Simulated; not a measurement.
input.yaml

```yaml
crystal:
  lattice:
    - [3.7100920813, 0.0, 0.0]
    - [-1.8550460407, 3.2130339928, 0.0]
    - [0.0, 0.0, 5.9621100908]
  atoms:
    - { symbol: Ho, position: [0.3333333333, 0.6666666667, 0.25], spin: 4.21 }
    - { symbol: Ho, position: [0.6666666667, 0.3333333333, 0.75], spin: 4.21 }
hamiltonian:
  xc: r2scan
  pseudopotentials:
    kind: paw
    paw:
      Ho: "pseudopotentials/Ho.paw"
basis:
  ecutwfc: 500
  fft_grid_basis: typed
kpoints:
  mp_grid: { grid: [13, 13, 7], shift: [0, 0, 0] }
magnetization:
  spin_polarized: true
scf:
  occupations: { method: fermi_dirac, width: 0.05 }
output:
  stress: true
```

and its output:

```
Warning: where an SCF of this run starts from atoms to list the orders of its open shells, Ho (sites 0, 1, from 0) starts with 3.52 μB on its 4f shell and 0.52 μB on its 5d shell, in the place of the 4.21 μB that the deck gives it: its open shells can hold no more by Hund's first rule. To start from spheres of the given moment, type scf.initial_density.shell_occupations: []
Engine: dft, x86_64-unknown-linux-gnu
Pseudopotentials: kind: paw
Pseudopotential: Ho, paw, valence charge 21, recommended cutoff 500 eV (meta_gga) 
Functional definition: r2SCAN
  parameter k0 = 0.174
  parameter k1 = 0.065
  parameter a1 = 4.9479
  exchange = r2scan_x(k0 = k0, k1 = k1, a1 = a1)
  correlation = r2scan_c
Crystal: 2 atoms, lattice volume = 71.072 Å³
Basis set: ecut = 500 eV, 1797 PW (Γ), exchange–correlation on 120×120×180 points (64 copies of the dense FFT grid, shifted against one another)
Bands: 31, of which v1, the nominal top of the filled ones, is band 21 counted from 1 (20 counted from 0)
Symmetry: 24 space group operations
Space group: P63/mmc (ITA 194), of the structure as read, at distance tolerance 4.1e-5 Å
Magnetic group: BNS 194.263 (UNI 1493), of the structure as read, at distance tolerance 4.1e-5 Å
k-points: 84 of 1183
Non-local potential: Ho, projectors of the file, l = 0: 3, l = 1: 2, l = 2: 2, l = 3: 3
PAW form: soft (Blöchl's): semilocal exchange-correlation on the pseudo side does not see the compensation charge
PAW frozen core: Ho, regenerated for the run's functional (the file was generated under x = pbe(κ = 0.804, μ = 0.2195149727645171), c = pbe(β = 0.06672455060314922))
PAW one-centre angular grid: Ho, 2702 points (default); XC on 160 Gauss nodes
Initial density: superposition of atomic densities (chi_scale 0.1, normalization cell)
Starting moments: Σ|m| = 8.42 μB on 2 of 2 sites
Initial wavefunctions: pseudopotential atomic-orbital guess
Functional: x = r2scan, c = r2scan; τ floored in thin density (d = 2e-4 eV/Å³)
iter 1 solved again at ethr=6.02e-4 eV; its pass at ethr=3.10e-3 eV (dr2=2.53e-1 eV) is discarded
SCF iter   1: F=—  HF=-22659.185622 eV  |F-HF|=—  |Δ(HF+E_count)|=         —  Δρ=2.61e-2 (↑9.63e-3 ↓2.61e-2)  dr2=2.43e-1  dr2_τ=9.41e-3  dr2_m=1.60e-1  M=7.801 μB ∫|m|=7.801 μB  β_m=1.00  ethr=6.02e-4  ⟨swp⟩=2.8  Hψ=28862  notcnv=0
Mixer restart at iter 1: flushing history
spin=Collinear: Kerker preconditioning applied to the charge; magnetization (m = ρ↑ − ρ↓) channel mixes plain (no charge-response kernel on spin).
...
Starting moments: Σ|m| = 8.42 μB on 2 of 2 sites; this step starts from the density that it was given
Initial wavefunctions: those read from a saved state, or passed on in memory by an earlier step or the calling program
iter 1 solved again at ethr=1.96e-11 eV; its pass at ethr=2.38e-6 eV (dr2=8.24e-9 eV) is discarded
SCF iter   1: F=—  HF=-22663.826777 eV  |F-HF|=—  |Δ(HF+E_count)|=         —  Δρ=3.43e-6 (↑2.25e-6 ↓3.43e-6)  dr2=8.24e-9  dr2_τ=1.98e-10  dr2_m=2.63e-9  M=9.096 μB ∫|m|=9.143 μB  ethr=1.96e-11  ⟨swp⟩=1.0  Hψ=67085  notcnv=0
spin=Collinear: Kerker preconditioning applied to the charge; magnetization (m = ρ↑ − ρ↓) channel mixes plain (no charge-response kernel on spin).
SCF iter   2: F=—  HF=-22663.872447 eV  |F-HF|=—  |Δ(HF+E_count)|=   4.57e-2  Δρ=3.81e-3 (↑2.03e-3 ↓3.81e-3)  dr2=1.91e-2  dr2_τ=1.09e-4  dr2_m=6.31e-4  M=9.081 μB ∫|m|=9.130 μB  ethr=2.38e-6  ⟨swp⟩=1.4  Hψ=71500  notcnv=0
SCF iter   3: F=—  HF=-22663.873275 eV  |F-HF|=—  |Δ(HF+E_count)|=   8.28e-4  Δρ=3.01e-4 (↑2.04e-4 ↓3.01e-4)  dr2=1.27e-4  dr2_τ=5.73e-6  dr2_m=1.12e-5  M=8.946 μB ∫|m|=9.002 μB  ethr=2.38e-6  ⟨swp⟩=1.1  Hψ=36988  notcnv=0
SCF iter   4: F=—  HF=-22663.876359 eV  |F-HF|=—  |Δ(HF+E_count)|=   3.08e-3  Δρ=2.93e-4 (↑2.01e-4 ↓2.93e-4)  dr2=1.15e-5  dr2_τ=4.94e-6  dr2_m=3.26e-5  M=8.943 μB ∫|m|=9.002 μB  ethr=4.38e-7  ⟨swp⟩=1.9  Hψ=49835  notcnv=0
SCF iter   5: F=—  HF=-22663.878517 eV  |F-HF|=—  |Δ(HF+E_count)|=   2.16e-3  Δρ=1.72e-4 (↑9.34e-5 ↓1.72e-4)  dr2=1.32e-5  dr2_τ=8.04e-7  dr2_m=9.16e-6  M=8.950 μB ∫|m|=9.011 μB  ethr=1.42e-7  ⟨swp⟩=1.6  Hψ=45825  notcnv=0
SCF iter   6: F=—  HF=-22663.879560 eV  |F-HF|=—  |Δ(HF+E_count)|=   1.04e-3  Δρ=8.56e-5 (↑4.90e-5 ↓8.56e-5)  dr2=3.76e-6  dr2_τ=9.29e-7  dr2_m=1.61e-6  M=8.952 μB ∫|m|=9.017 μB  ethr=7.61e-8  ⟨swp⟩=1.7  Hψ=48331  notcnv=0
SCF iter   7: F=—  HF=-22663.879674 eV  |F-HF|=—  |Δ(HF+E_count)|=   1.14e-4  Δρ=2.75e-5 (↑2.33e-5 ↓2.75e-5)  dr2=6.80e-7  dr2_τ=3.47e-8  dr2_m=2.78e-7  M=8.954 μB ∫|m|=9.019 μB  ethr=2.05e-8  ⟨swp⟩=1.6  Hψ=43508  notcnv=0
SCF iter   8: F=—  HF=-22663.879685 eV  |F-HF|=—  |Δ(HF+E_count)|=   1.07e-5  Δρ=1.55e-5 (↑7.68e-6 ↓1.55e-5)  dr2=1.92e-7  dr2_τ=5.73e-9  dr2_m=4.90e-8  M=8.954 μB ∫|m|=9.019 μB  ethr=3.61e-9  ⟨swp⟩=2.0  Hψ=41978  notcnv=0
SCF iter   9: F=-22663.879689 eV  HF=-22663.879689 eV  |F-HF|=2.64e-8  |Δ(HF+E_count)|=   3.69e-6  Δρ=6.07e-6 (↑4.15e-6 ↓6.07e-6)  dr2=1.14e-8  dr2_τ=2.52e-9  dr2_m=1.17e-8  M=8.954 μB ∫|m|=9.019 μB  ethr=2.38e-10  ⟨swp⟩=2.2  Hψ=44512  notcnv=0
SCF iter  10: F=-22663.879689 eV  HF=-22663.879689 eV  |F-HF|=2.65e-8  |Δ(HF+E_count)|=  2.55e-11  Δρ=6.07e-6 (↑4.16e-6 ↓6.07e-6)  dr2=1.15e-8  dr2_τ=2.53e-9  dr2_m=1.17e-8  M=8.954 μB ∫|m|=9.019 μB  ethr=2.72e-11  ⟨swp⟩=1.9  Hψ=49870  notcnv=0
SCF 2 converged in 10 iterations: F = -22663.879689 eV  dr2 = 1.15e-8
iter 1 solved again at ethr=2.74e-11 eV; its pass at ethr=3.10e-3 eV (dr2=1.15e-8 eV) is discarded
SCF iter   1: F=-22663.879689 eV  HF=-22663.879689 eV  |F-HF|=2.64e-8  |Δ(HF+E_count)|=         —  Δρ=6.07e-6 (↑4.16e-6 ↓6.07e-6)  dr2=1.15e-8  dr2_τ=2.53e-9  dr2_m=1.17e-8  M=8.954 μB ∫|m|=9.019 μB  β_m=1.20  ethr=2.74e-11  ⟨swp⟩=2.7  Hψ=58070  notcnv=0
spin=Collinear: Kerker preconditioning applied to the charge; magnetization (m = ρ↑ − ρ↓) channel mixes plain (no charge-response kernel on spin).
SCF iter   2: F=-22663.879689 eV  HF=-22663.879689 eV  |F-HF|=2.61e-9  |Δ(HF+E_count)|=   3.28e-8  Δρ=3.68e-6 (↑2.13e-6 ↓3.68e-6)  dr2=1.31e-8  dr2_τ=1.40e-10  dr2_m=2.41e-9  M=8.954 μB ∫|m|=9.019 μB  ethr=2.74e-11  ⟨swp⟩=5.8  Hψ=43697  notcnv=0
SCF 3 converged in 2 iterations: F = -22663.879689 eV  dr2 = 1.31e-8
Symmetry: 2 space group operations
k-points: 322 of 1183 (time reversal used)
iter 1 solved again at ethr=3.12e-11 eV; its pass at ethr=2.38e-6 eV (dr2=1.31e-8 eV) is discarded
SCF iter   1: F=-22663.879689 eV  HF=-22663.879689 eV  |F-HF|=2.61e-9  |Δ(HF+E_count)|=         —  Δρ=3.68e-6 (↑2.13e-6 ↓3.68e-6)  dr2=1.31e-8  dr2_τ=1.40e-10  dr2_m=2.41e-9  M=8.954 μB ∫|m|=9.019 μB  ethr=3.12e-11  ⟨swp⟩=1.0  Hψ=108649  notcnv=0
spin=Collinear: Kerker preconditioning applied to the charge; magnetization (m = ρ↑ − ρ↓) channel mixes plain (no charge-response kernel on spin).
SCF iter   2: F=-22663.714382 eV  HF=-22663.957699 eV  |F-HF|=2.43e-1  |Δ(HF+E_count)|=   7.80e-2  Δρ=2.03e-2 (↑2.63e-3 ↓2.03e-2)  dr2=2.31e-1  dr2_τ=1.52e-4  dr2_m=6.84e-2  M=8.593 μB ∫|m|=8.677 μB  ethr=2.38e-6  ⟨swp⟩=1.7  Hψ=120416  notcnv=0
```

The calculation hadn't finished when its time ran out.

The f occupation was not exhaustively searched.

Timing: the r2SCAN equation of state behind this (2 atoms in its input) was stopped at its time limit after 9.4 min of wall time on 4 threads (processor not recorded). The program was a development build.
